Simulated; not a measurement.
This YPd3 structure is the end of a relaxation. The cell was found from a structure generator's guess, not taken from experiment.

Level of theory: DFT PBE, scalar-relativistic, plane waves, PAW. Cutoff 420 eV, Γ-centred mesh, Gaussian smearing, no spin polarisation.

```xyz
4
Lattice="3.1267 0.0000 0.0000 -1.5634 2.7078 0.0000 0.0000 0.0000 8.8176" Properties=species:S:1:pos:R:3 pbc="T T T"
Y     0.0000    0.0000    0.0000
Pd    0.0000    1.8052    2.2339
Pd    1.5634    0.9026    4.4088
Pd    0.0000    1.8052    6.5837
```

The zero of energy is the elements' standard structures at the same level; no fitted shifts are applied.

Problem. What space group does it have?

Solution. P-6m2 (No. 187). Conventional cell: a = 3.127 Å, c = 8.818 Å. Around Y lie 6 Pd at 2.87 Å and 6 Y at 3.13 Å; Pd on a site of symmetry 3m is surrounded by 3 Pd at 2.83 Å, 3 Y at 2.87 Å and 6 Pd at 3.13 Å; Pd on a site of symmetry -6m2 has 6 Pd at 2.83 Å and 6 Pd at 3.13 Å.

Problem. What is its formation energy per atom?

Solution. −0.10 eV/atom. It lies below the elements, which doesn't yet make it stable against other compounds or structures.

Problem. Is it a metal?

Solution. Yes, bands cross the Fermi level on the 18×18×6 mesh.

Problem. From what recipe could a structure generator have reached it?

Solution. One such recipe: close-packed layers stacked ABCB, next cell at A (P-6m2, No. 187). Other recipes can lead to the same cell.

The last run used an 18×18×6 mesh (in the run's order of axes) for its 4-atom cell and Gaussian smearing of 0.10 eV. A structure relaxed within its symmetry needn't be a true minimum.

Wall time of the runs with 4 atoms in the input, where recorded: PBE single point (2 runs), 4.3 to 18 s each; PBE cell relaxation (2 runs), 25 s to 2.9 min each. They ran on one thread of Intel Xeon Platinum 8259CL (Skylake/Cascade Lake). Launch command: `dft run input.yaml --threads 1 --pin off --max-ram 2560MiB --backend cpu --events-out ev --progress --plain --runs-dir out`. This isn't a like-for-like benchmark. The hosts were shared, and the program was a development build.
